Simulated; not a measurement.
Crystal: SnS.

```
CELL_PARAMETERS angstrom
1.85431 -2.65031 0.00000
1.85431 2.65031 0.00000
0.00000 0.00000 5.19418
ATOMIC_POSITIONS crystal
Sn 0.00000 0.00000 0.00000
S 0.50000 0.50000 0.50000
```

The cell was built by a generator and needn't be a form met in nature.

```yaml
Program: an electronic-structure code
Task: relaxation of cell and atoms
Functional: PBE
Dispersion: D4
Potentials_or_basis: built-in PAW
Cutoff: "420 eV (not typed: the program's choice for these potentials)"
k_mesh: 9 × 9 × 5
Occupations: fermi-dirac, width 0.05 eV
Spin: no spin polarisation
```

At the start: volume 25.53 Å³/atom.

Task: How do energy, volume and symmetry change on relaxing?

Result: It ends after 18 steps and the volume is 21.48 Å³/atom (-15.9 %); space group Cmmm (No. 65, to 0.05 Å).

The path:
| step | energy change (eV) | largest force (eV/Å) | volume (Å³) |
| --- | --- | --- | --- |
| 1 | 0.0000 | 0.0000 | 51.05 |
| 2 | -0.2249 | 0.0000 | 47.07 |
| 3 | -0.3738 | 0.0000 | 44.19 |
| 4 | -0.5369 | 0.0000 | 42.65 |
| 5 | -0.7628 | 0.0000 | 41.85 |
| 6 | -0.9326 | 0.0000 | 42.12 |
| 7 | -1.0252 | 0.0000 | 44.33 |
| 8 | -1.0561 | 0.0000 | 44.95 |
| 9 | -1.0682 | 0.0000 | 44.90 |
| 10 | -1.0768 | 0.0000 | 43.73 |
| 11 | -1.0772 | 0.0000 | 42.98 |
| 12 | -1.0777 | 0.0000 | 43.18 |
| 13 | -1.0777 | 0.0000 | 43.25 |
| 14 | -1.0828 | 0.0000 | 43.25 |
| 15 | -1.0838 | 0.0000 | 43.15 |
| 16 | -1.0840 | 0.0000 | 42.99 |
| 17 | -1.0840 | 0.0000 | 42.96 |
| 18 | -1.0840 | 0.0000 | 42.96 |

Final structure:
```
CELL_PARAMETERS angstrom
2.26659 -2.65523 0.00000
2.26659 2.65523 0.00000
0.00000 0.00000 3.56894
ATOMIC_POSITIONS crystal
Sn 0.00000 0.00000 0.00000
S 0.50000 0.50000 0.50000
```

Caveat: the volume moved by over 15 %; the plane-wave basis is chosen anew once the cell has moved, so the energies of steps on either side of that aren't comparable; pairwise dispersion overbinds metals, which lowers pressure and volume.

Run time: the PBE+D4 cell relaxation behind this (2 atoms in its input) took 35 s of wall time on 2 threads of Arm Neoverse V1, with a peak memory of 0.36 GiB. Launch command: `dft run input.yaml --threads 2 --pin off --max-ram 5632MiB --backend cpu --events-out ev --progress --plain --runs-dir out`. The host was shared with other jobs. The program was a development build.
